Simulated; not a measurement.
This WCl5 structure is the end of a relaxation. The cell was found from a structure generator's guess, not taken from experiment.

These are results of DFT PBE, scalar-relativistic, plane waves, PAW, not measurements. Cutoff 420 eV, Γ-centred mesh, Gaussian smearing, collinear spin.

```
CELL_PARAMETERS angstrom
5.82516 0.00000 0.00000
-2.91258 5.04473 0.00000
0.00000 0.00000 4.79888
ATOMIC_POSITIONS crystal
W 0.00000 0.00000 0.00000
Cl 0.33333 0.66667 0.74835
Cl 0.33333 0.66667 0.25165
Cl 0.66667 0.33333 0.25165
Cl 0.66667 0.33333 0.74835
Cl 0.00000 0.00000 0.50000
```

Energies over the elements count from the elements' standard structures at the same level (Cl₂ as a molecule), with no fitted energy shifts.

**Question.** What space group does it have?

**Answer.** P6/mmm (No. 191). Conventional cell: a = 5.825 Å, c = 4.799 Å. Around W lie 2 Cl at 2.40 Å; Cl on a site of symmetry 3m is surrounded by 2 Cl at 2.38–2.42 Å; Cl on a site of symmetry 6/mmm has 2 W at 2.40 Å.

**Question.** How far does it lie from the elements in energy?

**Answer.** +0.59 eV/atom. It can't be a ground state, since the elements alone are lower.

**Question.** Is it a metal?

**Answer.** Yes, bands cross the Fermi level on the 6×6×8 mesh.

**Question.** Which magnetic moments does it keep?

**Answer.** 0.59 μB per atom net, the space between the atoms included; by site: W 2.2 μB.

The last run used collinear spin, a 6×6×8 mesh (in the run's order of axes) for its 6-atom cell and Gaussian smearing of 0.10 eV. Weakly bound directions are ill-defined at this level, which has no dispersion term. These runs have no spin–orbit coupling, which can matter for W. The magnetic state reached may not be the lowest. A structure relaxed within its symmetry needn't be a true minimum. Another cell of WCl5 relaxed alike, in P-62m, lies 0.84 eV/atom lower, so this cell isn't the stable form at this level.

Wall times with 6 atoms in the input, where recorded: PBE single point, 23 s; PBE cell relaxation (4 runs), 89 s to 13 min each. They ran on one thread of Intel Xeon at 2.5 GHz (Skylake/Cascade Lake). Launch command: `dft run input.yaml --threads 1 --pin off --max-ram 2560MiB --backend cpu --events-out ev --progress --plain --runs-dir out`. The times give a sense of scale, and aren't a controlled comparison. The hosts were shared, so the times are rough. The program was a development build.
